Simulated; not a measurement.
Simulated. Plane-wave DFT: an element X is put into a periodic supercell of the crystal below and the atoms relax. X is one of the candidates, and is told by the neutral defect's formation energy over the elements (uncorrected), its moments where the run had spin, and its relaxed neighbours, eight at most.

```
cell
1.0
    -2.0051    2.0051    4.8369
     2.0051   -2.0051    4.8369
     2.0051    2.0051   -4.8369
La Ni P
1 2 2
Direct
  0.0000 0.0000 0.0000
  0.7500 0.2500 0.5000
  0.2500 0.7500 0.5000
  0.3683 0.3683 0.0000
  0.6317 0.6317 0.0000
```

host atoms in supercell: 20
functional: PBE
wave cutoff: 420 eV
k mesh: 4, 4, 2
k shift: 0.5, 0.5, 0.5 mesh steps
gaussian smearing: 0.05 eV
start displacement: 0.03 angstrom
electrons started on: no chosen atoms
candidate elements: H, F, Ti, Ba, Pb, Bi
found formation energy: 2.513 eV
found largest move from host sites: 0.287 angstrom

```tsv
supercell vector	supercell times a (host cell vectors)	supercell times b (host cell vectors)	supercell times c (host cell vectors)
A	1	1	2
B	-1	1	0
C	-1	-1	0
```

```tsv
change element	change kind	change place a (host cell vectors)	change place b (host cell vectors)	change place c (host cell vectors)
X	on P	-0.6317	0.3683	1
```

```tsv
found neighbour element	found neighbour distance (angstrom)
Ni	2.539
Ni	2.539
Ni	2.539
Ni	2.539
P	2.789
```

Problem. Which element is X?

Solution. Pb.

Caveats: a metal with Cr, Mn, Fe, Co or Ni was run without spin, and may be magnetic; one random start near the defect, so other minima are possible; the supercell is small.

Wall time of the runs: PBE single point (20 atoms), 1.7 s; PBE cell relaxation (2 runs, 5 atoms), 8.1 to 28 s each; PBE relaxation (20 atoms), 2.2 min. They ran on 8 threads of Arm Neoverse V1. Launch command: `dft run input.yaml --threads 8 --pin off --max-ram 14336MiB --backend cpu --events-out ev --progress --plain --runs-dir out`. Each time covers all that its run computed. The machines were shared, and the program was a development build.
